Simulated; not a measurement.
Polymorphs of TaSb4Au

Method: DFT PBE, scalar-relativistic, plane waves, PAW. Settings: cutoff 420 eV, Γ-centred meshes spaced at most about 0.3 Å⁻¹, and about 0.25 Å⁻¹ or finer for metals (2π included), Gaussian smearing. No spin polarisation.

Energies over the elements count from the elements' standard structures at the same level, with no fitted energy shifts.

All energies are static (0 K, no zero-point motion). Only the structures computed here compete, so a lower one can exist. Spin–orbit coupling, which can matter for Au, Sb and Ta, is left out.

Invented guesses were relaxed alike, and ends that match in structure were merged. ΔE counts from the first row. Coordination counts Sb atoms around Au and Ta (those within 1.25 times the shortest such distance or 1.15 times the sum of covalent radii; a plus sign parts nearer from farther groups; the shortest distance is added where it is long for a bond). The ends were matched against large subsets of the Crystallography Open Database and the Materials Project, so a missing match doesn't prove that a structure is unreported.

```csv
#,reached from,type and space group,atoms,Å³/atom,coordination,ΔE (meV/atom),gap on mesh (eV),in databases
1,PdRhPb4 type (I422),I422 (No. 97),6,23.3,"Ta 8, Au 8",0,0.00,no match
2,random cell,P-6m2 (No. 187),6,31.3,"Ta 2, Au 6+2 from 3.9 Å",761,0.00,no match
3,AlTlF4 type (P4/mmm),P4/mmm (No. 123),6,37.8,"Ta 6, Au 8+8 from 4.0 Å",773,0.00,no match
4,YbCu4Au type (F-43m),F-43m (No. 216),6,25.5,"Ta 12, Au 12 from 3.5 Å",884,0.00,no match
5,random cell,P6/mmm (No. 191),6,42.1,"Ta 2, Au 2+6",1362,0.00,no match
```

The lowest: Space group I422 (No. 97), tetragonal, a = 6.807 Å, c = 6.031 Å. Ta has 8 Sb at 2.99 Å and 2 Au at 3.02 Å; around Sb lie 1 Sb at 2.97 Å, 2 Au at 2.99 Å, 2 Ta at 2.99 Å and 10 Sb at 3.54–3.67 Å; Au is surrounded by 8 Sb at 2.99 Å and 2 Ta at 3.02 Å. Its energy over the elements is +0.04 eV/atom. The separate elements lie lower, so it is unstable against them. An observed structure of this formula, if there is one, may be missing.

```cif
data_structure
_symmetry_space_group_name_H-M 'I422'
_symmetry_Int_Tables_number 97
_cell_length_a 6.8068
_cell_length_b 6.8068
_cell_length_c 6.0305
_cell_angle_alpha 90.000
_cell_angle_beta 90.000
_cell_angle_gamma 90.000
_cell_volume 279.41
loop_
_atom_site_label
_atom_site_type_symbol
_atom_site_symmetry_multiplicity
_atom_site_Wyckoff_symbol
_atom_site_fract_x
_atom_site_fract_y
_atom_site_fract_z
_atom_site_occupancy
Ta1 Ta 2 b 0.00000 0.00000 0.50000 1
Sb1 Sb 8 j 0.15410 0.65410 0.25000 1
Au1 Au 2 a 0.00000 0.00000 0.00000 1
```

The second: Space group P-6m2 (No. 187), hexagonal, a = 4.862 Å, c = 9.168 Å. Ta has 2 Sb at 2.70 Å and 3 Au at 2.81 Å; Sb on a site of symmetry -6m2 has 3 Sb at 2.81 Å and 6 Sb at 3.38 Å; Sb on a site of symmetry 3m has 1 Ta at 2.70 Å and 6 Sb at 3.38 Å; Au is surrounded by 3 Ta at 2.81 Å; 1 more site not described. Counting Sb atoms around Au and Ta, the first has Ta 8, Au 8 and the second has Ta 2, Au 6+2 from 3.9 Å. The first holds Sb–Sb pairs (shortest 2.97 Å); the second holds Sb–Sb nets (shortest 2.81 Å). Cells relaxed within their symmetry can be saddle points.

```
CELL_PARAMETERS angstrom
4.86215 0.00000 0.00000
-2.43108 4.21075 0.00000
0.00000 0.00000 9.16826
ATOMIC_POSITIONS crystal
Ta 0.00000 0.00000 0.00000
Sb 0.33333 0.66667 0.50000
Sb 0.00000 0.00000 0.29479
Sb 0.00000 0.00000 0.70521
Sb 0.66667 0.33333 0.50000
Au 0.66667 0.33333 0.00000
```

Some structure types and database cells were kept out of the candidates from the start, so a known form may be missing.
